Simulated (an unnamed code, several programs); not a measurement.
ZnSnN2 as one 8-atom ordering (P-4m2) on the zincblende lattice, relaxed with r2SCAN in the unnamed code (plane waves, PAW): space group P-4m2 (No. 115), tetragonal; a = 3.481 Å, c = 9.033 Å in the conventional setting, 13.68 Å³ an atom. Zn is surrounded by 4 N at 1.94–2.19 Å; N is surrounded by 4 Zn at 1.94 Å; N is surrounded by 2 Sn at 2.01 Å and 2 Zn at 2.19 Å; Sn is surrounded by 4 N at 2.01–2.18 Å; N is surrounded by 4 Sn at 2.18 Å. The cell was then scaled with its shape and fractional coordinates held, which makes it stiffer than a relaxed compression. No spin polarisation and no zero-point or thermal motion; the cell was built from a prototype and may be hypothetical.

| V (Å³/atom) | E (meV/atom) |
| --- | --- |
| 12.858 | 26.06 |
| 13.268 | 6.17 |
| 13.679 | 0.00 |
| 14.499 | 20.65 |

Problem. Pass a cubic E = c₀ + c₁u + c₂u² + c₃u³, with u = V − 13.576 Å³, through these points.

Solution. c₀ = 0.36, c₁ = -7.221, c₂ = 36.219, c₃ = -4.9674 (meV and Å³).

Problem. Where is the minimum, and what bulk modulus follows?

Solution. dE/du = 0 at u = +0.102, so V₀ = 13.68 Å³. B = V₀ d²E/dV² = 13.68 × (2c₂ + 6c₃u) = 13.68 × 69.403 = 949 meV/Å³, and 1 meV/Å³ is 0.16022 GPa: 152 GPa. A third-order Birch-Murnaghan fit to all five points gives 13.68 Å³ and 150 GPa.

Problem. Predict the energy and the pressure at the withheld volume, 14.089 Å³.

Solution. With u = +0.513: E ≈ 5.52 meV and P = −dE/dV ≈ -4.17 GPa. The run gives 5.42 meV and, from its stress, -4.14 GPa.

Time and hardware: 5 of the runs behind this (r2SCAN single point; inputs of 8 atoms) needed 14 to 15 s of wall time each (median 15 s), on 2 threads of Arm Neoverse V1. Launch command: `dft run input.yaml --threads 2 --pin off --max-ram 3686MiB --backend cpu --events-out ev --progress --plain --runs-dir out`. The hosts were shared, so the times are rough. The unnamed code was a development build.
